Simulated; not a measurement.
Two states of GdCdPd

```
CELL_PARAMETERS angstrom
3.66941 6.54352 -0.19810
-4.11512 6.80085 -0.19074
-0.00380 -0.11600 3.96677
ATOMIC_POSITIONS crystal
Gd 0.58035 0.40569 0.02467
Gd 0.38811 0.99651 0.95403
Gd 0.01497 0.62104 0.97043
Pd 0.00462 0.99620 0.95771
Pd 0.69144 0.64942 0.50424
Pd 0.35017 0.35292 0.49534
Cd 0.21474 0.77140 0.52947
Cd 0.74016 0.04659 0.55642
Cd 0.99814 0.26013 0.47878
```

Single point with PBE, with U_eff = 2.25 eV on Gd f, U_eff = 3.45 eV on Pd d (all-electron-ortho-atomic projectors). Cutoff 420 eV, PAW datasets, 3×3×5 (shifted by 0, 0.5, 0 steps) k mesh, fermi-dirac filling (width 0.1 eV).

State A: Gd1 up, Gd2 up, Gd3 up (collinear spin). State B: Gd1 up, Gd2 down, Gd3 up (collinear spin).

Question: Which state is lower, and how do they differ?

Answer: State A is lower by 1.1 meV an atom at zero smearing. So small a gap isn't resolved on this mesh where a state is a metal.

```
state  free energy (meV/atom)  largest moment in a small sphere (μB)  net moment (μB/cell)  gap on mesh (eV)  pressure (GPa)  largest force (eV/Å)
    A                     0.0                                   7.07                 22.09             metal             5.2                  4.66
    B                     0.7                                   7.06                  7.35             metal             5.2                  4.66
```

Origin: a strained cell with displaced atoms, so it need not be a known compound. Caveats: the k mesh is coarse if the cell is a metal; atoms or cell far from equilibrium.

Of two timed runs behind this (inputs of 9 atoms), the shorter needed 1.8 min of wall time and the longer 2.2 min, on 2 threads (processor not recorded). The program was a development build.
